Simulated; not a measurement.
Computed with an electronic-structure code, DFT PBE, scalar-relativistic, plane waves, PAW. Settings: cutoff 420 eV, Γ-centred meshes spaced at most about 0.3 Å⁻¹, and about 0.25 Å⁻¹ or finer for metals (2π included), Gaussian smearing. No spin polarisation.

All energies are static (0 K, no zero-point motion).

Two relaxed structures of Zr3AlN4:

A.

```yaml
crystal:
  lattice:
    - [-2.26285, 2.26285, 4.47502]
    - [2.26285, -2.26285, 4.47502]
    - [2.26285, 2.26285, -4.47502]
  atoms:
    - { symbol: Zr, position: [0.75000, 0.25000, 0.50000] }
    - { symbol: Zr, position: [0.50000, 0.50000, 0.00000] }
    - { symbol: Zr, position: [0.25000, 0.75000, 0.50000] }
    - { symbol: Al, position: [0.00000, 0.00000, 0.00000] }
    - { symbol: N, position: [0.50000, 0.00000, 0.50000] }
    - { symbol: N, position: [0.22599, 0.22599, 0.00000] }
    - { symbol: N, position: [0.00000, 0.50000, 0.50000] }
    - { symbol: N, position: [0.77401, 0.77401, 0.00000] }
```

B.

```yaml
crystal:
  lattice:
    - [3.14016, 0.00000, 0.00000]
    - [0.00000, 4.51269, 0.00000]
    - [0.00000, 0.00000, 6.43329]
  atoms:
    - { symbol: Zr, position: [0.50000, 0.50000, 0.25128] }
    - { symbol: Zr, position: [0.00000, 0.00000, 0.50000] }
    - { symbol: Zr, position: [0.50000, 0.50000, 0.74872] }
    - { symbol: Al, position: [0.00000, 0.00000, 0.00000] }
    - { symbol: N, position: [0.00000, 0.50000, 0.50000] }
    - { symbol: N, position: [0.50000, 0.00000, 0.78285] }
    - { symbol: N, position: [0.00000, 0.50000, 0.00000] }
    - { symbol: N, position: [0.50000, 0.00000, 0.21715] }
```

Problem. Which is lower in energy, and by how much?

Solution. B is lower, by 13 meV/atom. A has Zr and Al ordered on rock salt sites, space group I4/mmm (No. 139), 11.5 Å³/atom and no gap on its mesh; B has Zr and Al ordered on rock salt sites, space group Pmmm (No. 47), 11.4 Å³/atom and no gap. Counting N atoms around Al and Zr (those within 1.25 times the shortest such distance or 1.15 times the sum of covalent radii, 1.27 where that leaves under three; a plus sign parts nearer from farther groups), A has Zr 6, Al 2+4 and B has Zr 6, Al 6. In A, around Zr on a site of symmetry -4m2 lie 6 N at 2.24–2.27 Å, 4 Al at 3.18 Å and 8 Zr at 3.18–3.20 Å; around Al lie 2 N at 2.02 Å, 4 N at 2.26 Å and 12 Zr at 3.18–3.20 Å; N on a site of symmetry mmm has 4 Zr at 2.24–2.26 Å and 2 Al at 2.26 Å; 2 more sites not described. In B, Zr on a site of symmetry mm2 has 6 N at 2.24–2.27 Å, 8 Zr at 3.14–3.23 Å and 4 Al at 3.19 Å; Al is surrounded by 4 N at 2.10 Å, 2 N at 2.26 Å, 2 Al at 3.14 Å and 10 Zr at 3.19–3.22 Å; N on a site of symmetry mmm has 6 Zr at 2.24–2.26 Å; 3 more sites not described. Both come from invented guesses. The lowest form computed isn't among them: it has Zr and Al ordered on rock salt sites, space group R-3m (No. 166), 11.3 Å³/atom and lies 18 meV/atom below the best shown.

For metals, differences of a few meV/atom aren't resolved. Cells relaxed within their symmetry can be saddle points. Some candidate types were left out of the draw beforehand, so a known form may be missing.
